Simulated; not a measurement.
# FePt3: relaxed-ion elastic tensor

The calculation used DFT PBE, scalar-relativistic, plane waves, PAW. Settings: 420 eV plane-wave cutoff, Γ-centred 12×12×12 mesh, Gaussian smearing of 0.20 eV. Collinear spin, site moments 3.3, 0.4, 0.4, 0.4 μB.

The cell, relaxed at this level:
```
CELL_PARAMETERS angstrom
3.91171 0.00000 0.00000
0.00000 3.91171 0.00000
0.00000 0.00000 3.91171
ATOMIC_POSITIONS crystal
Fe 0.50000 0.50000 0.50000
Pt 0.00000 0.00000 0.50000
Pt 0.00000 0.50000 0.00000
Pt 0.50000 0.00000 0.00000
```

The cell has the Cu3Au (L1_2) type, in a space group that the Crystallography Open Database lists for this formula; it was reached from a generator's guess. In a metal, frequencies and elastic constants depend on the k mesh and the smearing, soft modes and shear constants most. Spin–orbit coupling is left out, which matters for heavy elements.

**Question.** Give the relaxed-ion elastic constants (GPa, Voigt order xx yy zz yz xz xy, on the Cartesian axes of the cell above).

**Answer.**
C11 = 306.8, C12 = 183.5, C13 = 183.5, C22 = 306.8, C23 = 183.5, C33 = 306.8, C44 = 104.6, C55 = 104.6, C66 = 104.6 GPa; the others vanish.

**Question.** Is the crystal stable against homogeneous strain?

**Answer.** Yes: the least eigenvalue of the tensor is 104.6 GPa.

**Question.** And the moduli of a polycrystal (Hill averages)?

**Answer.** B = 225 GPa, G = 85 GPa, E = 225 GPa, ν = 0.33.

Timing: the PBE elastic-constant run behind this (4 atoms in its input) took 9 min (wall time) on one thread of Arm Neoverse V2, with a peak memory of 1.3 GiB. The command was `dft run input.yaml --threads 1 --pin off --max-ram 2560MiB --backend cpu --events-out ev --progress --plain --runs-dir out`. The host was shared with other jobs. The program was a development build.
